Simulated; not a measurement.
## Fe started on a Ga site in wurtzite GaN, 96 atoms, charge +1

All numbers come from an electronic-structure code (PAW, plane waves, no spin–orbit coupling) at the single k point (¼, ¼, ¼) without its symmetry partners. The atoms were relaxed with PBEsol in a fixed cell; other functionals are single points on those atoms unless said otherwise. The valence top and gap of the host come from its small cell on a dense mesh, with the band extrema sought between the mesh points, lined up by the mean potential, PBEsol gap 1.87 eV, r²SCAN gap 2.35 eV. The charge correction uses an assumed dielectric constant of 9.5.

Relaxed structure:

```cif
data_structure
_symmetry_space_group_name_H-M 'P 1'
_symmetry_Int_Tables_number 1
_cell_length_a 9.5482
_cell_length_b 11.0254
_cell_length_c 10.3712
_cell_angle_alpha 90.000
_cell_angle_beta 90.000
_cell_angle_gamma 90.000
_cell_volume 1091.81
loop_
_atom_site_label
_atom_site_type_symbol
_atom_site_fract_x
_atom_site_fract_y
_atom_site_fract_z
_atom_site_occupancy
Ga1 Ga 0.16637 0.08306 0.24925 1
Ga2 Ga 0.16557 0.08323 0.75012 1
Ga3 Ga 0.00000 0.33303 0.24902 1
Ga4 Ga 0.99875 0.33326 0.74987 1
Ga5 Ga 0.49963 0.08309 0.24884 1
Ga6 Ga 0.49906 0.08363 0.75001 1
Ga7 Ga 0.33398 0.33273 0.24891 1
Ga8 Ga 0.33048 0.33296 0.74962 1
Ga9 Ga 0.16711 0.58330 0.24961 1
Ga10 Ga 0.16633 0.58377 0.75078 1
Ga11 Ga 0.00023 0.83369 0.24950 1
Ga12 Ga 0.99975 0.83396 0.74997 1
Ga13 Ga 0.83308 0.08374 0.24881 1
Ga14 Ga 0.83267 0.08404 0.74952 1
Ga15 Ga 0.66654 0.33366 0.24557 1
Ga16 Ga 0.66628 0.33408 0.74839 1
Ga17 Ga 0.50164 0.58230 0.24811 1
Ga18 Ga 0.50015 0.58574 0.75044 1
Ga19 Ga 0.33388 0.83317 0.24956 1
Ga20 Ga 0.33316 0.83412 0.75040 1
Ga21 Ga 0.83438 0.58375 0.24903 1
Ga22 Ga 0.83369 0.58413 0.75025 1
Ga23 Ga 0.66695 0.83371 0.24932 1
Ga24 Ga 0.66672 0.83446 0.75034 1
Ga25 Ga 0.99943 0.16655 0.49994 1
Ga26 Ga 0.99959 0.16678 0.99947 1
Ga27 Ga 0.33227 0.16441 0.50070 1
Ga28 Ga 0.33282 0.16660 0.99940 1
Ga29 Ga 0.16599 0.41702 0.50101 1
Ga30 Ga 0.16630 0.41678 0.99988 1
Ga31 Ga 0.00122 0.66743 0.50009 1
Ga32 Ga 0.00030 0.66728 0.99980 1
Ga33 Ga 0.66359 0.16655 0.49967 1
Ga34 Ga 0.66603 0.16685 0.99856 1
Ga35 Ga 0.49910 0.41703 0.99817 1
Ga36 Ga 0.33306 0.66546 0.50166 1
Ga37 Ga 0.33355 0.66687 0.00017 1
Ga38 Ga 0.16689 0.91583 0.50006 1
Ga39 Ga 0.16660 0.91676 0.99987 1
Ga40 Ga 0.83365 0.41877 0.49962 1
Ga41 Ga 0.83317 0.41722 0.99881 1
Ga42 Ga 0.67068 0.66820 0.50120 1
Ga43 Ga 0.66719 0.66715 0.99965 1
Ga44 Ga 0.50026 0.91616 0.50021 1
Ga45 Ga 0.49997 0.91676 0.99975 1
Ga46 Ga 0.83322 0.91767 0.49981 1
Ga47 Ga 0.83337 0.91716 0.99964 1
N1 N 0.99996 0.16662 0.18784 1
N2 N 0.99934 0.16701 0.68782 1
N3 N 0.33319 0.16665 0.18801 1
N4 N 0.33237 0.16682 0.68806 1
N5 N 0.16731 0.41637 0.18893 1
N6 N 0.16518 0.41713 0.68814 1
N7 N 0.00096 0.66685 0.18816 1
N8 N 0.00024 0.66709 0.68810 1
N9 N 0.66626 0.16693 0.18734 1
N10 N 0.66526 0.16798 0.68705 1
N11 N 0.49973 0.41654 0.18659 1
N12 N 0.49573 0.41902 0.68326 1
N13 N 0.33481 0.66600 0.18938 1
N14 N 0.33326 0.66700 0.68852 1
N15 N 0.16730 0.91636 0.18827 1
N16 N 0.16668 0.91677 0.68797 1
N17 N 0.83363 0.41696 0.18755 1
N18 N 0.83212 0.41737 0.68712 1
N19 N 0.66729 0.66668 0.18847 1
N20 N 0.66705 0.66745 0.68839 1
N21 N 0.50024 0.91662 0.18804 1
N22 N 0.49988 0.91713 0.68813 1
N23 N 0.83356 0.91697 0.18811 1
N24 N 0.83307 0.91751 0.68773 1
N25 N 0.16587 0.08260 0.43780 1
N26 N 0.16614 0.08342 0.93811 1
N27 N 0.99938 0.33322 0.43776 1
N28 N 0.99954 0.33361 0.93790 1
N29 N 0.49880 0.08304 0.43740 1
N30 N 0.49941 0.08349 0.93787 1
N31 N 0.33704 0.33285 0.43997 1
N32 N 0.33269 0.33343 0.93738 1
N33 N 0.16794 0.58275 0.43809 1
N34 N 0.16689 0.58348 0.93878 1
N35 N 0.99983 0.83395 0.43797 1
N36 N 0.99980 0.83373 0.93805 1
N37 N 0.83132 0.08556 0.43754 1
N38 N 0.83264 0.08387 0.93756 1
N39 N 0.66131 0.33787 0.43557 1
N40 N 0.66563 0.33408 0.93628 1
N41 N 0.50525 0.57866 0.44066 1
N42 N 0.50019 0.58378 0.93794 1
N43 N 0.33465 0.83128 0.43820 1
N44 N 0.33323 0.83329 0.93848 1
N45 N 0.83479 0.58399 0.43750 1
N46 N 0.83354 0.58376 0.93812 1
N47 N 0.66679 0.83359 0.43780 1
N48 N 0.66663 0.83366 0.93830 1
Fe1 Fe 0.50009 0.41719 0.49916 1
```

Chemical potentials μ are those of reference phases of the elements at zero temperature by the same functional (the usual solids, diamond for C, grey Sn, and the molecules H2, N2, O2, F2, Cl2, Br2 and S8).

| functional | E(defect) − E(host) − Σ nμ + q·E_VBM (eV) | monopole (eV) | alignment (eV) | formation energy at E_F = VBM (eV) | moment (μB) | wall time, shared host |
| --- | --- | --- | --- | --- | --- | --- |
| PBEsol | 1.87 | 0.21 | -0.01 | 2.07 | 4.0 | 20 s on NVIDIA GB300 (relaxation) |
| r²SCAN | 1.42 | 0.21 | 0.00 | 1.63 | 4.0 | 11 s on NVIDIA GB300 |

r²SCAN one-electron levels near the gap (the ten most localised at most), from the host's valence top, not corrected for the charge's images:

| level (eV) | spin | filling | atoms sharing it | element of the atom with most weight |
| --- | --- | --- | --- | --- |
| -0.21 | up | 1.00 | 48.3 | spread |
| -0.16 | down | 1.00 | 52.7 | spread |
| -0.01 | up | 1.00 | 8.8 | Fe |
| 0.08 | up | 1.00 | 12.5 | Fe |
| 0.36 | up | 0.00 | 9.0 | Fe |
| 1.77 | down | 0.00 | 1.7 | Fe |
| 1.79 | down | 0.00 | 1.6 | Fe |
| 2.19 | down | 0.00 | 2.6 | Fe |
| 2.42 | down | 0.00 | 2.5 | Fe |
| 2.51 | down | 0.00 | 2.5 | Fe |

All elements are taken at their own reference at once; growth conditions shift these energies, within the limits that competing phases set.

One k point and a cell of this size can leave errors of several tenths of an eV in such numbers.

The moment of 4.0 μB fits iron with one majority-spin electron fewer than high-spin Fe³⁺, but it doesn't show that the hole sits in a pure d orbital. A formal d⁴ ion and a d⁵ ion with an antiparallel hole on nitrogen would give the same total. The empty majority level at 0.36 eV is shared by 9.0 atoms, which suggests a strongly covalent Fe 3d–N 2p hole rather than a clean Fe⁴⁺ state.

Exchange explains the contrast with the minority spin: it lowers the majority d shell towards the N 2p states, where the two mix, and leaves the empty minority levels at 1.77 and 1.79 eV high in the gap and largely on iron. This close pair is probably the e set of a near-tetrahedral site. The four nitrogen neighbours lie slightly closer to iron than is usual for Ga–N bonds, as expected when an antibonding electron is removed.

With only the positive charge state computed, the empty level at 0.36 eV can't be read as a donor transition level.
